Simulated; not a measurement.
The calculation used DFT PBE, scalar-relativistic, plane waves, PAW. Settings: cutoff 420 eV, Γ-centred meshes spaced at most about 0.3 Å⁻¹ (2π included), Gaussian smearing. No spin polarisation.

All energies are static (0 K, no zero-point motion).

Two forms of SiGe3C4 were relaxed alike.

1.

```xyz
8
Lattice="4.5490 0.0000 0.0000 0.0000 4.5490 0.0000 0.0000 0.0000 4.5490" Properties=species:S:1:pos:R:3 pbc="T T T"
Si    2.2745    2.2745    2.2745
Ge    0.0000    2.2745    0.0000
Ge    0.0000    0.0000    2.2745
Ge    2.2745    0.0000    0.0000
C     1.1705    3.3785    3.3785
C     1.1705    1.1705    1.1705
C     3.3785    3.3785    1.1705
C     3.3785    1.1705    3.3785
```

2.

```xyz
8
Lattice="3.2177 0.0000 0.0000 0.0000 3.2177 0.0000 0.0000 0.0000 9.0928" Properties=species:S:1:pos:R:3 pbc="T T T"
Si    0.0000    0.0000    4.5464
Ge    0.0000    0.0000    0.0000
Ge    1.6089    1.6089    2.3228
Ge    1.6089    1.6089    6.7700
C     1.6089    0.0000    3.4998
C     0.0000    1.6089    5.5930
C     1.6089    0.0000    7.9323
C     0.0000    1.6089    1.1605
```

Question: Which arrangement of the elements on these sites is preferred, and by what margin?

Answer: They are level within the accuracy (3 meV/atom apart, with cell 1 the lower in these runs). The two share one framework of sites and differ in which element sits where. Cell 1 has Si and Ge ordered on zinc blende sites, space group P-43m (No. 215), 11.8 Å³/atom and a gap of 1.77 eV on its mesh; cell 2 has Si and Ge ordered on zinc blende sites, space group P-4m2 (No. 115), 11.8 Å³/atom and a gap of 1.57 eV. Counting C atoms around Ge and Si (those within 1.25 times the shortest such distance or 1.15 times the sum of covalent radii), cell 1 and cell 2 both have Si 4, Ge 4. Even the lower one lies +0.29 eV/atom against the reference forms of the elements (uncorrected), so neither is stable at this level. In cell 1, Si has 4 C at 1.91 Å; around Ge lie 4 C at 1.99 Å; C has 1 Si at 1.91 Å and 3 Ge at 1.99 Å. In cell 2, Si is surrounded by 4 C at 1.92 Å; Ge on a site of symmetry -4m2 is surrounded by 4 C at 1.98 Å; C on its first site is surrounded by 2 Si at 1.92 Å and 2 Ge at 1.99 Å; 2 more sites not described. Both come from invented guesses. The lowest form computed isn't among them: it has Si and Ge ordered on zinc blende sites, space group I-42m (No. 121), 11.8 Å³/atom and lies 4 meV/atom below the best shown.

Kohn–Sham gaps at this level usually fall short of measured ones. Cells relaxed within their symmetry can be saddle points.
